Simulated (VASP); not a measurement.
## ZrO2 (rutile): gaps by functional in VASP

```cif
data_structure
_symmetry_space_group_name_H-M 'P 1'
_symmetry_Int_Tables_number 1
_cell_length_a 4.8678
_cell_length_b 4.8678
_cell_length_c 3.2572
_cell_angle_alpha 90.000
_cell_angle_beta 90.000
_cell_angle_gamma 90.000
_cell_volume 77.18
loop_
_atom_site_label
_atom_site_type_symbol
_atom_site_fract_x
_atom_site_fract_y
_atom_site_fract_z
_atom_site_occupancy
Zr1 Zr 0.00000 0.00000 0.00000 1
Zr2 Zr 0.50000 0.50000 0.50000 1
O1 O 0.30577 0.30577 0.00000 1
O2 O 0.19423 0.80577 0.50000 1
O3 O 0.80577 0.19423 0.50000 1
O4 O 0.69423 0.69423 0.00000 1
```

All runs share this cell. Band v is the last that the valence electrons fill when counted band by band, and c is the next. A negative gap between them is a band overlap, as in a metal.

| level | gap (eV) | least direct gap (eV) | pressure (GPa) |
| --- | --- | --- | --- |
| PBE | 3.61 | 3.62 | 3.4 |
| LDA | 3.48 | 3.49 | -6.5 |
| PBEsol | 3.54 | 3.55 | -2.2 |

Wall times with 6 atoms in the input: LDA single point, 79 s; PBEsol single point, 80 s; PBE single point, 88 s. They ran on one MPI rank of Intel Xeon Platinum 8488C. Launch command: `mpirun -np 1 vasp_std`. The times give a sense of scale, and aren't a controlled comparison. The hosts were shared, so the times are rough.
